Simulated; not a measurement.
# BaFe2S3: ⁵⁷Fe Mössbauer parameters

Cell: an entry of the Crystallography Open Database (COD), its atoms then relaxed with PBE in this cell.

```
Ba Fe S
1.0
     4.39175   -5.60950    0.00000
     4.39175    5.60950    0.00000
     0.00000    0.00000    5.28600
Ba Fe S
2 4 6
Direct
  0.31467 0.68533 0.25000
  0.68533 0.31467 0.75000
  0.85494 0.85494 0.00000
  0.14506 0.14506 0.50000
  0.14506 0.14506 0.00000
  0.85494 0.85494 0.50000
  0.81816 0.60515 0.25000
  0.18184 0.39485 0.75000
  0.60515 0.81816 0.75000
  0.39485 0.18184 0.25000
  0.89531 0.10469 0.25000
  0.10469 0.89531 0.75000
```

Atom numbers follow the list; atoms alike are taken as one site, whose name carries the number of the first.

The numbers come from a DFT calculation (PBE+U (U = 4.0 eV on Fe d), plane waves and PAW, scalar-relativistic, collinear spin, 420 eV cutoff, Γ-centred 7×7×9 k-points, Fermi–Dirac smearing 0.05 eV). Start moments as typed (μB): 0 0 4 -4 4 -4 0 0 0 0 0 0 by atom.

Isomer shifts (against α-Fe) follow from the electron density at the nucleus, δ = α(ρ − ρ₀), with α = -0.366 mm s⁻¹ a₀³ and ρ₀ = 14904.00 a₀⁻³ from a line fitted to 10 measured compounds at this level of theory (rms miss 0.11 mm/s). ΔE_Q = ½eQV_zz(1 + η²/3)^½ with Q = 0.160 b for the 14.4 keV state. B_c is the Fermi-contact field along the atom's own moment; orbital and dipolar fields are not included.

**Question.** Where do the absorption lines lie when the magnetic splitting is averaged out (above the ordering temperature, with the gradients of this state)?

**Answer.** Fe (4 atoms a cell): δ = 0.33, |ΔE_Q| = 1.99 mm/s, a doublet at -0.67 and 1.32 mm/s.

**Question.** And the six lines of Fe from the contact field alone, leaving the quadrupole term aside?

**Answer.** With |B_c| = 18.7 T and nuclear moments 0.090604 and -0.15532 μN the lines lie at -2.69, -1.42, -0.15, 0.80, 2.07, 3.34 mm/s, in the ratio 3:2:1:1:2:3 for a powder.

At this cell the PBE+U pressure is 12 GPa, so with PBE+U the cell would grow if it were relaxed. The entry's cell may itself be off. The largest force is 3.4 eV/Å, so the atoms aren't at the calculated equilibrium and relaxing them would move these values. With these PAW files V_zz is typically within 2 to 3 % of all-electron values, but misses above 10 % occur on Fe. The magnetic order is the one that the run reached from its start moments, not necessarily the measured one. Semilocal functionals underestimate the core's spin polarisation, so contact fields of ionic iron come out too small in magnitude.

Timing: the run behind this (12 atoms in its input) needed 4 min of wall time on 4 threads of Intel Xeon 6975P-C (Granite Rapids), with a peak memory of 4.8 GiB. The command was `dft run input.yaml --threads 4 --pin off --max-ram 8192MiB --backend cpu --events-out ev --progress --plain --runs-dir out`. The host was shared with other jobs. The program was a development build.
